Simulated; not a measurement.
Computed with DFT PBE, scalar-relativistic, plane waves, PAW. All cells share a 420 eV cutoff and Γ-centred k meshes spaced at most about 0.3 Å⁻¹ (about 0.25 or finer for metals, 2π included). No spin polarisation in the final relaxations.

All energies are static (0 K, no zero-point motion). All come from trial cells, and lower structures may exist.

Question: Order these relaxed structures of Au2S3 by energy, lowest first, with the energy over the lowest of them.
A. Space group P-6m2 (No. 187), hexagonal, a = 4.067 Å, c = 8.528 Å. S on a site of symmetry -6m2 is surrounded by 2 S at 2.29 Å; around S on a site of symmetry 3m lie 1 S at 2.29 Å and 3 Au at 2.40 Å; Au is surrounded by 3 S at 2.40 Å and 1 Au at 2.94 Å.
B. Space group P4/mmm (No. 123), tetragonal, a = 3.403 Å, c = 8.300 Å. S on a site of symmetry 4/mmm has 8 Au at 2.83 Å, 2 S at 3.16 Å and 4 S at 3.40 Å; S on a site of symmetry 4mm is surrounded by 1 S at 1.98 Å, 4 Au at 2.93 Å and 1 S at 3.16 Å; around Au lie 8 S at 2.83–2.93 Å, 1 Au at 2.97 Å and 4 Au at 3.40 Å.

Answer: A (0 meV/atom), B (150 meV/atom). Forms: A P-6m2; B P4/mmm. Counting S atoms around Au (those within 1.25 times the shortest such distance or 1.15 times the sum of covalent radii, 1.27 where that leaves under three): A has Au 3; B has Au 8. A holds S–S units of three or more atoms (shortest 2.29 Å); B holds S–S pairs (shortest 1.98 Å). Even the lowest lies +0.33 eV/atom against the elements.

Spin–orbit coupling, which can matter for Au, is left out. Cells relaxed within their symmetry can be saddle points. Some structure types and database cells were kept out of the candidates from the start, so a known form may be missing.

Cost: of two of the runs behind this (PBE cell relaxation; inputs of 5 atoms), the shorter took 2.4 min of wall time and the longer 3.9 min, on one thread of Intel Xeon at 2.5 GHz (Skylake/Cascade Lake). Launch command: `dft run input.yaml --threads 1 --pin off --max-ram 2560MiB --backend cpu --events-out ev --progress --plain --runs-dir out`. The hosts were shared with other jobs. The program was a development build.
